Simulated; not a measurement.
The calculation used DFT PBE, scalar-relativistic, plane waves, PAW. All cells share a 420 eV cutoff and Γ-centred k meshes spaced at most about 0.3 Å⁻¹ (about 0.25 or finer for metals, 2π included). No spin polarisation.

These are static total energies at zero pressure.

Compare these two cells of LuBe3, each relaxed at this level.

A.

```xyz
4
Lattice="2.7776 0.0000 0.0000 -1.3888 2.4055 0.0000 0.0000 0.0000 9.1487" Properties=species:S:1:pos:R:3 pbc="T T T"
Lu    0.0000    0.0000    0.0000
Be    0.0000    1.6036    2.4043
Be    0.0000    1.6036    6.7445
Be    0.0000    1.6036    4.5744
```

B.

```xyz
4
Lattice="3.8381 0.0000 0.0000 0.0000 3.8381 0.0000 0.0000 0.0000 3.8381" Properties=species:S:1:pos:R:3 pbc="T T T"
Lu    0.0000    0.0000    0.0000
Be    1.9190    0.0000    1.9190
Be    1.9190    1.9190    0.0000
Be    0.0000    1.9190    1.9190
```

Task: Which form is favoured at zero pressure, and by what margin per atom?

Result: B is lower, by 0.63 eV/atom. A has space group P-6m2 (No. 187), 15.3 Å³/atom and no gap on its mesh; B has the Cu3Au (L1_2) type, space group Pm-3m (No. 221), 14.1 Å³/atom and no gap. Counting all near atoms (those within 1.25 times the shortest distance at each site; a slash parts the counts of unlike sites), A has Lu 12, Be 1/2 and B has Lu 12, Be 12. The denser one is the lower, and pressure would at first widen the difference. Even the lower one lies +0.42 eV/atom against the reference forms of the elements (uncorrected), so neither is stable at this level. Both come from invented guesses. The lowest form computed isn't among them: it has the Ni3Sn (D0_19) type, space group P6_3/mmc (No. 194), 13.7 Å³/atom and lies 0.39 eV/atom below the best shown.

Cells relaxed within their symmetry can be saddle points. Some structure types and database cells were kept out of the candidates from the start, so a known form may be missing.
